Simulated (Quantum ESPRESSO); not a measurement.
Crystal: TiS.

```
CELL_PARAMETERS angstrom
3.60866 0.00000 0.00000
-1.80433 3.12519 0.00000
0.00000 0.00000 3.52187
ATOMIC_POSITIONS crystal
Ti 0.00000 0.00000 0.00000
S 0.66667 0.33333 0.50000
```

The cell comes from a database or a generator and needn't be the stable form of this composition.

Base run:

- Program: Quantum ESPRESSO 7.5
- Functional: PBEsol
- Potentials or basis: PseudoDojo 0.4.1 SR PBE standard
- Cutoff: 1143 eV
- Density cutoff: 4572 eV
- k mesh: 6 × 6 × 5
- Occupations: gaussian, width 0.05 eV
- Spin: collinear spin, ferromagnetic start
- Starting moments: [2.0, 0.0] μB
- Hubbard terms: Ti d U = 7 eV

Its results: band gap on the k mesh none (metal or under the smearing width); pressure -3.9 GPa; net moment 2.00 μB per cell; site moments Ti +1.73; S -0.20 μB.

The run is repeated on the same cell with these changes: functional from PBEsol to revPBE. What comes out?

Band gap on the k mesh none (metal or under the smearing width); pressure 1.3 GPa; net moment 2.00 μB per cell; site moments Ti +1.75; S -0.22 μB.

revPBE binds less tightly than PBEsol, so the same cell stands under more pressure.

Caveats: the potentials were made for another functional, which shifts forces and pressure.

Wall times with 2 atoms in the input: PBEsol+U single point, 25 s; revPBE+U single point, 26 s. They ran on 2 MPI ranks of Arm Neoverse V2. This isn't a like-for-like benchmark. The hosts were shared, so the times are rough.
